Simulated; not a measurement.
# Equation of state of arsenic, fcc

Method: DFT, PBEsol, plane waves (420 eV) with PAW, scalar-relativistic. The PAW files were generated under PBE, with cores re-solved for the functional.

The cell is scaled uniformly from the relaxed one, with fractional coordinates and shape fixed. Energies are extrapolated to zero smearing, pressures are those at the given smearing. Magnetic state: spin not included.

```json
{"V (Å³/atom)": "16.231", "E − E₀ (meV/atom)": "93.6", "P (GPa)": "15.10"}
{"V (Å³/atom)": "16.969", "E − E₀ (meV/atom)": "38.9", "P (GPa)": "9.01"}
{"V (Å³/atom)": "17.706", "E − E₀ (meV/atom)": "9.1", "P (GPa)": "4.07"}
{"V (Å³/atom)": "18.444", "E − E₀ (meV/atom)": "-0.1", "P (GPa)": "0.02"}
{"V (Å³/atom)": "19.182", "E − E₀ (meV/atom)": "7.8", "P (GPa)": "-3.30"}
{"V (Å³/atom)": "19.920", "E − E₀ (meV/atom)": "29.7", "P (GPa)": "-5.99"}
{"V (Å³/atom)": "20.657", "E − E₀ (meV/atom)": "62.8", "P (GPa)": "-8.16"}
```

(1) Fit a third-order Birch-Murnaghan equation.

Results:

(1) V₀ = 18.45 Å³/atom, B₀ = 92 GPa, B₀′ = 3.9.

Run times: 7 timed runs behind this (PBEsol equation of state) needed 0.47 to 0.76 s of wall time each (median 0.56 s), on 2 threads (processor not recorded). The program was a development build.
